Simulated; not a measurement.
The calculation used DFT PBE, scalar-relativistic, plane waves, PAW. All cells share a 420 eV cutoff and Γ-centred k meshes spaced about 0.3 Å⁻¹ or finer (0.25 for metals, 2π included). No spin polarisation in the final relaxations.

Temperature and zero-point effects are left out. All come from trial cells, and lower structures may exist.

Question: Which of these relaxed structures of LiAl₃O is the lowest in energy?
A.

```
Li Al O
1.0
     3.15867   -3.58150    0.00000
     3.15867    3.58150    0.00000
    -2.78057    0.00000    3.15699
Li Al O
1 3 1
Direct
  0.50000 0.50000 0.00000
  0.00000 0.00000 0.00000
  0.75798 0.24202 0.50000
  0.24202 0.75798 0.50000
  0.50000 0.50000 0.50000
```

B.

```
Li Al O
1.0
     2.89370    0.00000    0.00000
    -1.44685    2.50601    0.00000
     0.00000    0.00000    9.26765
Li Al O
1 3 1
Direct
  0.66667 0.33333 0.25049
  0.00000 0.00000 0.99193
  0.00000 0.00000 0.50695
  0.33333 0.66667 0.75053
  0.33333 0.66667 0.10910
```

C.

```
Li Al O
1.0
     2.85035    0.00000    0.00000
    -1.42517    2.46847    0.00000
     0.00000    0.00000   18.91272
Li Al O
2 6 2
Direct
  0.66667 0.33333 0.12635
  0.33333 0.66667 0.87365
  0.00000 0.00000 0.00000
  0.00000 0.00000 0.74697
  0.66667 0.33333 0.62460
  0.00000 0.00000 0.25303
  0.33333 0.66667 0.37540
  0.00000 0.00000 0.50000
  0.33333 0.66667 0.05408
  0.66667 0.33333 0.94592
```

Answer: C. It has space group P-3m1 (No. 164); the next, B, with space group P3m1 (No. 156), lies 159 meV/atom higher. Counting Al or Li atoms around O (for each partner element, those within 1.25 times its shortest distance or 1.15 times the sum of covalent radii, where it is the nearest in units of that sum or under 1.3), the lowest and the next both have O 6.

With atoms moved at random, P-3m1 came back. Without a clear test, and held by symmetry: P3m1 and C2/m. Some structure types and database cells were kept out of the candidates from the start, so a known form may be missing.

Cost: 6 of the runs behind this (PBE cell relaxation; inputs of 5 to 10 atoms) needed 6.8 s to 1.9 min of wall time each (median 29 s), on one thread of AMD EPYC 7R43 (Zen 3). Launch command: `dft run input.yaml --threads 1 --pin off --max-ram 2560MiB --backend cpu --events-out ev --progress --plain --runs-dir out`. The hosts were shared, so the times are rough. The program was a development build.
